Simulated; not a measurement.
# Bi chain started as a zigzag: one chain at several levels of theory, part 2 of 4

Aim: how far do the period, the moment and the conductance of the Bi chain started as a zigzag depend on the functional, the datasets and spin-orbit coupling, and at what cost?

DFT PBE, plane waves, PAW; relaxation of a chain's period (the session's first sound run).

So far. Step 2 (Relaxation of atoms and period, level PBE, cutoff 420 …): The cell's length comes to 4.178 Å with no moment. That is -16 % against the start, more than a small adjustment.

### Step 3. Bands of the perfect wire, level PBE, k-mesh 1×1×20

This step: DFT PBE, plane waves, PAW; channels and complex bands of a perfect chain.

At the relaxed period the Bloch states of the perfect chain are found at each energy: those that move forward count the open channels, and those that decay describe how a disturbance dies away inside the wire itself. An energy step of 0.035 eV is under the 0.039 eV that the program asks for its thermal average at 300 K.

Input file input.yaml:

```yaml
crystal:
  lattice:
    - [9.0, 0.0, 0.0]
    - [0.0, 7.5, 0.0]
    - [0.0, 0.0, 4.1782704724]
  atoms:
    - { symbol: Bi, position: [0.388258275, 0.5, 0.0] }
    - { symbol: Bi, position: [0.611741725, 0.5, 0.5] }
kpoints:
  mp_grid: { grid: [1, 1, 20] }
  band_path: { path: ["Γ", Z], npoints: 60 }
scf:
  occupations: { method: fermi_dirac, width: 0.05 }
hamiltonian:
  xc: pbe
output:
  transmission:
    e_range: [-2, 2]
    de: 0.035
    kmesh: [1, 1]
    reduced_basis: true
    leads: [[0, 0]]
  dos: { projected: true, e_range: [-6, 4] }
  write_potential: true
  write_density: true
  volumetric_format: npy
  elf: true
```

Launch:

```sh
$ dft run input.yaml --threads 4 --pin off --max-ram 8192MiB --backend cpu --events-out ev --progress --plain --runs-dir out
```

Numbers of over 12 decimals in the logs are rounded to 6 here.

The program printed:

```text
[...]
Crystal: 2 atoms, lattice volume = 282.033 Å³
Basis set: ecut = 420 eV, 5499 PW (Γ)
Bands: 19, of which v1, the nominal top of the filled ones, is band 15 counted from 1 (14 counted from 0)
Symmetry: 8 space group operations
[...]
k-points: 11 of 20
[...]
SCF iter   1: F=—  HF=-24791.892410 eV  |F-HF|=—  |Δ(HF+E_count)|=         —  Δρ=7.06e-4  dr2=2.85e-3  ethr=1.77e-3  ⟨swp⟩=6.8  Hψ=1079  notcnv=0
[...]
SCF iter   6: F=-24791.895221 eV  HF=-24791.895221 eV  |F-HF|=1.78e-8  |Δ(HF+E_count)|=   2.17e-7  Δρ=2.04e-6  dr2=1.42e-8  ethr=3.33e-10  ⟨swp⟩=5.9  Hψ=685  notcnv=0
SCF 1 converged in 6 iterations: F = -24791.895221 eV  dr2 = 1.42e-8
[...]
NSCF: frozen V_eff on 61 k-points
transmission: 6 of 36 steps passed
transmission: 12 of 36 steps passed
[...]
transmission: 36 of 36 steps passed
WARN: The output density's exchange-correlation potential varies sharply where the density is thin. Do not read a vacuum level from v_tot or v_xc, or from such a field of the output density. On a cell that repeats whose density bears no net charge and no dipole along the vacuum's axis use v_es (v_loc + v_h of the components); under efield.dipole_correction with no amplitude use v_es + v_field, which holds any externa [...]
SCF converged after 6 iterations
Free energy (F): -24791.895221 eV
[...]
Internal energy: -24791.887746 eV  (E = F + TS)
E sigma→0 (E₀):  -24791.891484 eV
Entropy (-TS):   -0.007475 eV (-3.737 meV/atom)
Fermi energy:    -0.794667 eV
[...]
--- Band table (eV; the first three rows and the last of 11) ---
  k-point 0: bands = [... 11 lower, -9.2857, -2.5195, -1.7519, -1.3786, 0.3808, 0.8673, 2.1833, 2.9608]
  k-point 1: bands = [... 11 lower, -9.2975, -2.4996, -1.7513, -1.5607, 0.3790, 1.0824, 2.1470, 2.8486]
  k-point 2: bands = [... 11 lower, -9.3343, -2.4399, -1.9611, -1.7539, 0.3714, 1.5734, 1.9820, 2.7093]
  k-point 10: bands = [... 11 lower, -10.8897, -3.1621, -3.1621, -0.7946, -0.7946, 1.8299, 1.8299, 4.5172]
--- Transmission ---
  basis      : 595 plane waves across, 6 finite elements along
  points     : 1, standing for a mesh of 1 x 1
  filling    : by the input's occupations and mesh, since the crystals that have channels conduct as metals do. If one of these is a semiconductor, that mesh has misplaced its level
  energies   : 115 from -2.000000 to 1.990000 eV about the Fermi level, 0.035000 eV apart; the leads are filled to 0.000000 eV, and channels, transmission and decay are at -0.005000 eV
  crystal 0  : Bi2, at the sites [0, 0], period 4.1783 Å: whole cells are its period
    offset         : up to 0.0000 Å between an atom of the period and one for which it stands
    filled         : 0.0 meV over the level at which it is neutral
    channels       : 1.000000e0 a spin
    conductance    : 1.1479e14 S/m² at 300 K; may be off by some 0.0 % by where its bands' edges are placed, 0.0 % from the distance to neutral
```

Elapsed: 34 s, on 4 threads of Arm Neoverse V2, shared host; peak memory 0.78 GiB; 2 min of CPU time.

Numbers from this step:

| Property | Result |
| --- | --- |
| energy at zero smearing | -24791.8915 eV |
| channels at the energy nearest the Fermi level, one spin | 1 |
| conductance of the lead as this run defines it | 1.000 G₀ |
| band gap | 0 eV |

Table of open channels of the lead, one spin by energy, zero at the Fermi level:

energy (eV), open channels of the lead, one spin and a bar:
```
   -2.000       2.00 ####################
   -1.895       2.00 ####################
   -1.790       2.00 ####################
   -1.685       3.00 ##############################
   -1.615       3.00 ##############################
   -1.510       3.00 ##############################
   -1.405       3.00 ##############################
   -1.300       3.00 ##############################
   -1.195       3.00 ##############################
   -1.090       3.00 ##############################
   -0.985       3.00 ##############################
   -0.915       2.00 ####################
   -0.810       2.00 ####################
   -0.705       2.00 ####################
   -0.600       2.00 ####################
   -0.495       1.00 ##########
   -0.390       1.00 ##########
   -0.285       1.00 ##########
   -0.215       1.00 ##########
   -0.110       1.00 ##########
   -0.005       1.00 ##########
    0.100       1.00 ##########
    0.205       1.00 ##########
    0.310       1.00 ##########
    0.415       1.00 ##########
    0.485       1.00 ##########
    0.590       1.00 ##########
    0.695       1.00 ##########
    0.800       1.00 ##########
    0.905       1.00 ##########
    1.010       1.00 ##########
    1.115       1.00 ##########
    1.185       0.00 
    1.290       0.00 
    1.395       0.00 
    1.500       0.00 
    1.605       0.00 
    1.710       1.00 ##########
    1.815       1.00 ##########
    1.885       3.00 ##############################
```

The slowest values at each energy, most degenerate partners merged, listed up to 1.5 1/Å. Table of Im kz of the slowest decaying states by energy, zero at the Fermi level:

| energy (eV) | decay 1 (Å⁻¹) | decay 2 (Å⁻¹) | decay 3 (Å⁻¹) | decay 4 (Å⁻¹) |
| --- | --- | --- | --- | --- |
| -2.000 | 0.277 | 0.618 | 1.06 | 1.18 |
| -1.790 | 0.135 | 0.573 | 1.03 | 1.16 |
| -1.615 | 0.531 | 1.01 | 1.14 | 1.26 |
| -1.405 | 0.470 | 0.983 | 1.11 | 1.24 |
| -1.195 | 0.388 | 0.956 | 1.09 | 1.22 |
| -0.985 | 0.208 | 0.926 | 1.06 | 1.19 |
| -0.810 | 0.220 | 0.901 | 1.04 | 1.17 |
| -0.600 | 0.266 | 0.869 | 1.01 | 1.15 |
| -0.390 | 0.0695 | 0.285 | 0.834 | 0.982 |
| -0.215 | 0.0907 | 0.293 | 0.804 | 0.958 |
| -0.005 | 0.106 | 0.296 | 0.765 | 0.929 |
| 0.205 | 0.114 | 0.292 | 0.721 | 0.898 |
| 0.415 | 0.118 | 0.285 | 0.672 | 0.866 |
| 0.590 | 0.118 | 0.275 | 0.625 | 0.839 |
| 0.800 | 0.114 | 0.260 | 0.557 | 0.805 |
| 1.010 | 0.106 | 0.239 | 0.457 | 0.769 |
| 1.185 | 0.0953 | 0.184 | 0.218 | 0.738 |
| 1.395 | 0.0752 | 0.185 | 0.326 | 0.699 |
| 1.605 | 0.0365 | 0.139 | 0.369 | 0.657 |
| 1.815 | 0.0556 | 0.393 | 0.613 | 0.848 |

The electronic bands at the labelled points (eV, zero at the Fermi level):

| point | band 13 | band 14 | band 15 | band 16 | band 17 | band 18 | band 19 |
| --- | --- | --- | --- | --- | --- | --- | --- |
| Γ | -1.72 | -0.96 | -0.58 | 1.18 | 1.66 | 2.98 | 3.76 |
| halfway | -2.31 | -1.24 | -1.16 | 1.03 | 1.94 | 3.74 | 3.79 |
| Z | -2.37 | -2.37 | 0.00 | 0.00 | 2.62 | 2.62 | 5.31 |

The electronic bands as a text plot (rows in eV, shown from -2.6 to 3.5 only):

```
    3.4 |                    ****                  ****
    3.1 |                 ***                          ****
    2.9 |************* ***                                 *****
    2.6 |             ****                                     **
    2.3 |          ***    ****                           ******
    2.1 |       ***           *******              ******
    1.8 |  *****                     **************
    1.6 |**
    1.3 |
    1.1 |********************************
    0.8 |                                *********
    0.6 |                                         ******
    0.3 |                                               ******
    0.0 |                                                     ***
   -0.2 |                                                 ******
   -0.5 |*                                          ******
   -0.7 | ******                               *****
   -1.0 |**************************     *******
   -1.2 |           ***          **********
   -1.5 |             ***********          ******
   -1.7 |*************    ***                    *****
   -2.0 |                    *****                    *****
   -2.3 |                         ****                     ******
   -2.5 |                             ***************************
         Γ                                                      Z
```

ELF in the ca plane at fractional y = 0.500, with atoms of Bi within 0.2 Å of it. It is the smooth field of the valence electrons, not physical close to the nuclei.

Ten even steps from '0' (0.00) to '9' (0.69), each cell a mean:
```
00000000000000
00001122210000
00013455542100
00136788875300
00368999997510
01479999998720
01588777788731
02577643567741
13566411146642
34555312146553
45665533455665
55676555557755
45567654566655
12556644565542
31465532356631
13666411256652
66777410257776
88897300148988
99985200137999
99863100025789
76542000002467
43210000001233
10000000000000
00000000000000
```
Columns run along c (4.2 Å), rows up along a (9.0 Å). Atoms in or near the plane, at fractional coordinates: Bi at (0.00, 0.39), Bi at (0.50, 0.61).

Valence density in the ca plane at fractional y = 0.500, with atoms of Bi within 0.2 Å of it. It is the smooth field of the valence electrons, not physical close to the nuclei.

Ten even steps from '_' (0.0 e/Å³) to '@' (7.7 e/Å³), each cell a mean:
```
____________________________
____________________________
____________________________
____________________________
____________________________
____________________________
____________....____________
__________::====--..________
________..==%%@@##==..______
________..==%%@@##==..______
________..::==++==::________
____________......__________
--::..__________________..::
##**::..______________..==**
@@%%--..______________..++%%
##++::________________..--**
::..____________________..::
____________________________
____________________________
____________________________
____________________________
____________________________
____________________________
____________________________
```
Columns run along c (4.2 Å), rows up along a (9.0 Å). Atoms in or near the plane, at fractional coordinates: Bi at (0.00, 0.39), Bi at (0.50, 0.61).

Electrostatic potential energy in the ca plane at fractional y = 0.500, with atoms of Bi within 0.2 Å of it. With pseudopotentials it is smooth inside the atoms' cores, unlike the true potential.

Ten even steps from '0' (-94 eV) to '9' (3 eV), each cell a mean:
```
99999999999999
99999999999999
99999999999999
99999999999999
99999999999999
99999999999999
99999877889999
99998532468999
99986200037999
99986200037999
99997522368999
88998876789988
45789999999865
01479999998730
00379999998610
01579999998731
56899999999876
88999999999998
99999999999999
99999999999999
99999999999999
99999999999999
99999999999999
99999999999999
```
Columns run along c (4.2 Å; values clipped at the 3rd and 97th percentile), rows up along a (9.0 Å). Atoms in or near the plane, at fractional coordinates: Bi at (0.00, 0.39), Bi at (0.50, 0.61).

By hand: the program gives 1.1479 × 10^14 S/m² over the cell's cross-section of 67.50 Å² = 6.750 × 10^-19 m², so one cell conducts 7.748 × 10^-5 S. Divided by G0 = 2e²/h = 7.748 × 10^-5 S this is 1.00 G0, a resistance of 12.9 kΩ.

At the computed energy nearest the Fermi level there are 1 channel a spin, and the thermal average gives 1.00 G₀.

### Step 4. Relaxing the period

This step: DFT RPBE, plane waves, PAW; relaxation of a chain's period.

The relaxation is repeated under another functional. RPBE strengthens the exchange enhancement and tends to longer, weaker bonds than PBE.

Input file input.yaml:

```yaml
crystal:
  lattice:
    - [9.0, 0.0, 0.0]
    - [0.0, 7.5, 0.0]
    - [0.0, 0.0, 4.9656972622]
  atoms:
    - { symbol: Bi, position: [0.426658109, 0.5, 0.0], spin: 0.5 }
    - { symbol: Bi, position: [0.573341891, 0.5, 0.5], spin: 0.5 }
magnetization:
  spin_polarized: true
kpoints:
  mp_grid: { grid: [1, 1, 17] }
scf:
  occupations: { method: fermi_dirac, width: 0.05 }
hamiltonian:
  xc: rpbe
relax:
  cell: { fix: [a, b, alpha, beta, gamma] }
  max_steps: 60
```

The program printed:

```text
[...]
Crystal: 2 atoms, lattice volume = 335.185 Å³
Basis set: ecut = 420 eV, 6555 PW (Γ), exchange–correlation on 128×108×72 points (8 copies of the dense FFT grid, shifted against one another)
Bands: 20, of which v1, the nominal top of the filled ones, is band 15 counted from 1 (14 counted from 0)
Symmetry: 8 space group operations
[...]
0.000000       0.000000      -0.002316
  P = ⅓ Tr σ = 0.0505 GPa (0.505 kbar)
--- Relaxed structure (8 steps of the walk, 8 accepted, 1 SCFs on fresh bases) ---
[...]
cell:  # Å, volume = 285.4729 Å³
    - [9.0, 0.0, 0.0]
    - [0.0, 7.5, 0.0]
    - [0.0, 0.0, 4.229228]
  atoms:
    - { symbol: Bi, position: [0.388036, 0.5, 0.0] }
    - { symbol: Bi, position: [0.611964, 0.5, 0.500000] }
[key lines of the parts left out:]
SCF converged after 6 iterations
Magnetization: 0.0000 μB (15.0000 up, 15.0000 down)
Free energy (F): -24823.389699 eV
Fermi energy:    -0.742542 eV
```

Wall time 19 s (4 threads); peak memory 0.62 GiB.

Relaxation path:

| step | energy less that of the first step (eV) | largest force component (eV/Å) | pressure (GPa) | volume (Å³) |
| --- | --- | --- | --- | --- |
| 1 | 0.0000 | 1.3883 | 0.81 | 335.18 |
| 2 | -0.4460 | 0.5829 | -0.39 | 335.24 |
| 3 | -0.4690 | 1.3045 | -1.22 | 322.92 |
| 4 | -0.6498 | 0.4248 | -0.75 | 320.40 |
| 5 | -0.7966 | 0.4980 | -0.57 | 303.64 |
| 6 | -0.8706 | 0.3463 | 0.22 | 287.31 |
| 7 | -0.8778 | 0.0490 | 0.05 | 284.33 |
| 8 | -0.8782 | 0.0014 | 0.05 | 285.47 |
| 9* | -0.8767 | 0.0007 | 0.05 | 285.47 |

Relaxation steps marked * repeat the geometry before them on a plane-wave basis chosen anew for their cell, so energy and pressure can jump there.

Forces are held to the 8 operations that the run works with; a distortion that breaks them can't arise in this run.

| cell as run | before | after | change |
| --- | --- | --- | --- |
| c (Å) | 4.966 | 4.229 | -14.8 % |

The atoms that moved most (Å, along periodic axes as changes of fractional coordinates times the final cell, across vacuum about the mean position):

| atom | dx | dy | dz | length |
| --- | --- | --- | --- | --- |
| Bi1 | -0.348 | 0.000 | 0.000 | 0.348 |
| Bi2 | 0.348 | 0.000 | 0.000 | 0.348 |

Final coordinates:

```xyz
2
Lattice="9.0000 0.0000 0.0000 0.0000 7.5000 0.0000 0.0000 0.0000 4.2292" Properties=species:S:1:pos:R:3
Bi    3.4923    3.7500    0.0000
Bi    5.5077    3.7500    2.1146
```

The cell's length comes to 4.229 Å, +1.2 % against the first run, with no moment. That is -15 % against the start, more than a small adjustment.

### Step 5. The wire at its relaxed period, level RPBE, k-mesh 1×1×19

This step: DFT RPBE, plane waves, PAW; channels and complex bands of a perfect chain.

The channels are counted again under RPBE, at the period that it gave.

Input file input.yaml:

```yaml
crystal:
  lattice:
    - [9.0, 0.0, 0.0]
    - [0.0, 7.5, 0.0]
    - [0.0, 0.0, 4.2292279219]
  atoms:
    - { symbol: Bi, position: [0.388035644, 0.5, 0.0] }
    - { symbol: Bi, position: [0.611964356, 0.5, 0.5] }
kpoints:
  mp_grid: { grid: [1, 1, 19] }
  band_path: { path: ["Γ", Z], npoints: 60 }
scf:
  occupations: { method: fermi_dirac, width: 0.05 }
hamiltonian:
  xc: rpbe
output:
  transmission:
    e_range: [-2, 2]
    de: 0.035
    kmesh: [1, 1]
    reduced_basis: true
    leads: [[0, 0]]
  dos: { projected: true, e_range: [-6, 4] }
```

The program printed:

```text
[...]
Crystal: 2 atoms, lattice volume = 285.473 Å³
Basis set: ecut = 420 eV, 5577 PW (Γ)
Bands: 19, of which v1, the nominal top of the filled ones, is band 15 counted from 1 (14 counted from 0)
Symmetry: 8 space group operations
[...]
k-points: 10 of 19
[...]
k-point 9: bands = [... 11 lower, -10.6687, -3.1551, -2.9543, -0.8828, -0.6020, 1.7045, 2.0363, 4.1972]
--- Transmission ---
  basis      : 595 plane waves across, 6 finite elements along
  points     : 1, standing for a mesh of 1 x 1
[...]
crystal 0  : Bi2, at the sites [0, 0], period 4.2292 Å: whole cells are its period
[...]
filled         : 0.6 meV under the level at which it is neutral
    channels       : 1.000000e0 a spin
[...]
[key lines of the parts left out:]
SCF converged after 6 iterations
Free energy (F): -24823.389392 eV
Fermi energy:    -0.742397 eV
```

Wall time 35 s (4 threads); peak memory 0.8 GiB.

Open channels of the lead, one spin against energy, zero at the Fermi level:

| energy (eV) | open channels of the lead, one spin |
| --- | --- |
| -2.00 | 2 |
| -1.90 | 2 |
| -1.79 | 2 |
| -1.69 | 2 |
| -1.58 | 3 |
| -1.48 | 3 |
| -1.37 | 3 |
| -1.23 | 3 |
| -1.12 | 3 |
| -1.02 | 3 |
| -0.92 | 2 |
| -0.81 | 2 |
| -0.70 | 2 |
| -0.60 | 1 |
| -0.49 | 1 |
| -0.39 | 1 |
| -0.28 | 1 |
| -0.18 | 1 |
| -0.07 | 1 |
| -0.01 | 1 |
| 0.07 | 1 |
| 0.17 | 1 |
| 0.28 | 1 |
| 0.38 | 1 |
| 0.48 | 1 |
| 0.59 | 1 |
| 0.69 | 1 |
| 0.80 | 1 |
| 0.91 | 1 |
| 1.01 | 1 |
| 1.11 | 1 |
| 1.22 | 0 |
| 1.36 | 0 |
| 1.47 | 0 |
| 1.57 | 0 |
| 1.68 | 1 |
| 1.78 | 1 |
| 1.89 | 3 |
| 1.99 | 3 |

At the computed energy nearest the Fermi level there are 1 channel a spin, and the thermal average gives 1.00 G₀.

### Step 6. Relaxation of atoms and period

This step: DFT PBEsol, plane waves, PAW; relaxation of a chain's period.

The relaxation is repeated under another functional. PBEsol weakens PBE's gradient terms and usually lands between LDA and PBE.

Input file input.yaml:

```yaml
crystal:
  lattice:
    - [9.0, 0.0, 0.0]
    - [0.0, 7.5, 0.0]
    - [0.0, 0.0, 4.9656972622]
  atoms:
    - { symbol: Bi, position: [0.426658109, 0.5, 0.0], spin: 0.5 }
    - { symbol: Bi, position: [0.573341891, 0.5, 0.5], spin: 0.5 }
magnetization:
  spin_polarized: true
kpoints:
  mp_grid: { grid: [1, 1, 17] }
scf:
  occupations: { method: fermi_dirac, width: 0.05 }
hamiltonian:
  xc: pbesol
relax:
  cell: { fix: [a, b, alpha, beta, gamma] }
  max_steps: 60
```

The program printed:

```text
[...]
Crystal: 2 atoms, lattice volume = 335.185 Å³
Basis set: ecut = 420 eV, 6555 PW (Γ), exchange–correlation on 128×108×72 points (8 copies of the dense FFT grid, shifted against one another)
Bands: 20, of which v1, the nominal top of the filled ones, is band 15 counted from 1 (14 counted from 0)
Symmetry: 8 space group operations
[...]
0.000000       0.268337       0.000000
        0.000000       0.000000      -0.008526
  P = ⅓ Tr σ = 0.0409 GPa (0.409 kbar)
--- Relaxed structure (9 steps of the walk, 8 accepted, 1 SCFs on fresh bases) ---
[...]
cell:  # Å, volume = 277.3200 Å³
    - [9.0, 0.0, 0.0]
    - [0.0, 7.5, 0.0]
    - [0.0, 0.0, 4.108445]
  atoms:
    - { symbol: Bi, position: [0.389042, 0.5, 0.0] }
    - { symbol: Bi, position: [0.610958, 0.5, 0.5] }
[key lines of the parts left out:]
SCF converged after 6 iterations
Magnetization: -0.0000 μB (15.0000 up, 15.0000 down)
Free energy (F): -24482.447244 eV
Fermi energy:    -0.808171 eV
```

Elapsed: 19 s, on 4 threads; peak memory 0.62 GiB; 72 s of CPU time.

The steps of the relaxation:

| step | energy less that of the first step (eV) | largest force component (eV/Å) | pressure (GPa) | volume (Å³) |
| --- | --- | --- | --- | --- |
| 1 | 0.0000 | 0.9450 | 0.39 | 335.18 |
| 2 | -0.3536 | 0.3150 | -0.63 | 329.98 |
| 3 | -0.3343 | 1.6458 | -1.49 | 315.04 |
| 4 | -0.4871 | 0.0155 | -0.73 | 321.87 |
| 5 | -0.5998 | 0.1437 | -0.69 | 313.49 |
| 6 | -0.7369 | 0.1726 | -0.53 | 300.92 |
| 7 | -0.8438 | 0.0922 | -0.17 | 284.16 |
| 8 | -0.8554 | 0.0036 | 0.03 | 277.90 |
| 9 | -0.8555 | 0.0016 | 0.04 | 277.32 |
| 10* | -0.8541 | 0.0007 | 0.04 | 277.32 |

Relaxation steps marked * repeat the geometry before them on a plane-wave basis chosen anew for their cell, so energy and pressure can jump there. Relaxation step 3 was tried and not accepted.

The run keeps the 8 symmetry operations that it works with, so distortions that break them were not tested.

| cell as run | before | after | change |
| --- | --- | --- | --- |
| c (Å) | 4.966 | 4.108 | -17.3 % |

The atoms that moved most (Å, along periodic axes as changes of fractional coordinates times the final cell, across vacuum about the mean position):

| atom | dx | dy | dz | length |
| --- | --- | --- | --- | --- |
| Bi1 | -0.339 | 0.000 | 0.000 | 0.339 |
| Bi2 | 0.339 | 0.000 | 0.000 | 0.339 |

The relaxed structure:

```xyz
2
Lattice="9.0000 0.0000 0.0000 0.0000 7.5000 0.0000 0.0000 0.0000 4.1084" Properties=species:S:1:pos:R:3
Bi    3.5014    3.7500    0.0000
Bi    5.4986    3.7500    2.0542
```

The cell's length comes to 4.108 Å, -1.7 % against the first run, with no moment. That is -17 % against the start, more than a small adjustment.

The cell shrank by 17.3 % in its periodic edges. First to last step the energy falls by 0.854 eV, across changes of basis; the largest move, 0.34 Å, is that of Bi1 and 1 other atom alike.

[end of part 2 of 4]

[Logs are printed without paths, hosts, clocks, repeated set-up lines and the standing remarks that a program may print on its own settings, such as how far it seeks lower states.]

[Hosts, paths, dates, database ids (printed as entryN), source tags and the programs' standing remarks are cut or masked in the printed files.]
